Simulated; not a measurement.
The cell is LaScN₂ as one 8-atom ordering (P3m1) on the wurtzite lattice (it has left that coordination); cell and atoms were relaxed with r2SCAN. It is trigonal, P3m1 (No. 156); conventional cell a = 3.897 Å, c = 10.886 Å, 17.90 Å³ an atom. Sc has 4 N at 2.00–2.26 Å; La has 4 N at 2.32–2.62 Å; Sc has 5 N at 2.07–2.39 Å; La has 4 N at 2.34–2.59 Å; N has 4 Sc at 2.00–2.26 Å; N has 4 La at 2.34–2.62 Å; N has 1 Sc at 2.07 Å and 3 La at 2.32 Å; N has 4 Sc at 2.26–2.39 Å and 1 La at 2.59 Å.

3 runs of the program on this cell differ in the functional (and in the settings that go with it). Levels are in eV from each run's valence top; v1 is the last filled band, c1 the first empty one.

Run A, mean stress +0.8 GPa (compression positive):

| point | v2 | v1 | c1 | c2 |
| --- | --- | --- | --- | --- |
| Γ | -1.12 | -0.80 | 1.64 | 2.88 |
| M | -0.30 | -0.26 | 2.03 | 2.66 |
| K | -0.93 | 0.00 | 1.81 | 2.33 |
| A | -1.49 | -1.10 | 1.95 | 2.63 |
| L | -0.37 | -0.37 | 2.19 | 2.66 |
| H | -0.73 | -0.27 | 1.88 | 2.17 |

Run B, mean stress -0.9 GPa (compression positive):

| point | v2 | v1 | c1 | c2 |
| --- | --- | --- | --- | --- |
| Γ | -1.30 | -0.85 | 2.64 | 4.26 |
| M | -0.28 | -0.28 | 2.97 | 3.81 |
| K | -0.96 | 0.00 | 2.79 | 3.39 |
| A | -1.63 | -1.15 | 2.96 | 3.81 |
| L | -0.41 | -0.36 | 3.16 | 3.81 |
| H | -0.73 | -0.27 | 2.90 | 3.14 |

Run C, mean stress -0.8 GPa (compression positive):

| point | v2 | v1 | c1 | c2 |
| --- | --- | --- | --- | --- |
| Γ | -1.32 | -0.84 | 3.33 | 4.98 |
| M | -0.28 | -0.27 | 3.68 | 4.54 |
| K | -0.96 | 0.00 | 3.50 | 4.12 |
| A | -1.65 | -1.15 | 3.66 | 4.51 |
| L | -0.41 | -0.35 | 3.88 | 4.53 |
| H | -0.74 | -0.27 | 3.61 | 3.86 |

Task: Match the runs to PBE, HSE06, PBE0.

Result: A is PBE, B is HSE06, C is PBE0. In order of the gap: PBE 1.64, HSE06 2.64, PBE0 3.33 eV.

(Calculated; spin-unpolarised; the phase may be known or hypothetical.)

The runs are scalar-relativistic, without spin-orbit coupling.

The stress of a hybrid is loosely converged in these runs.

The meshes of the hybrids are coarse, so their gaps aren't converged to the digits shown.

Wall times with 8 atoms in the input: PBE band structure, 18 s on 2 threads; PBE relaxation, 64 s on 2 threads; HSE06 single point, 68 s on one NVIDIA H100 GPU, with 2 threads; PBE0 single point, 71 s on one NVIDIA H100 GPU, with 2 threads; r2SCAN relaxation, 94 s on 2 threads. They ran on 2 threads of AMD EPYC 7R13 (Zen 3), plus one NVIDIA H100 GPU for 2 of the runs. Launch command of the longest: `dft run input.yaml --threads 2 --pin off --max-ram 20275MiB --backend cpu --events-out ev --progress --plain --runs-dir out`. The times give a sense of scale, and aren't a controlled comparison. The hosts were shared, so the times are rough. The program was a development build.
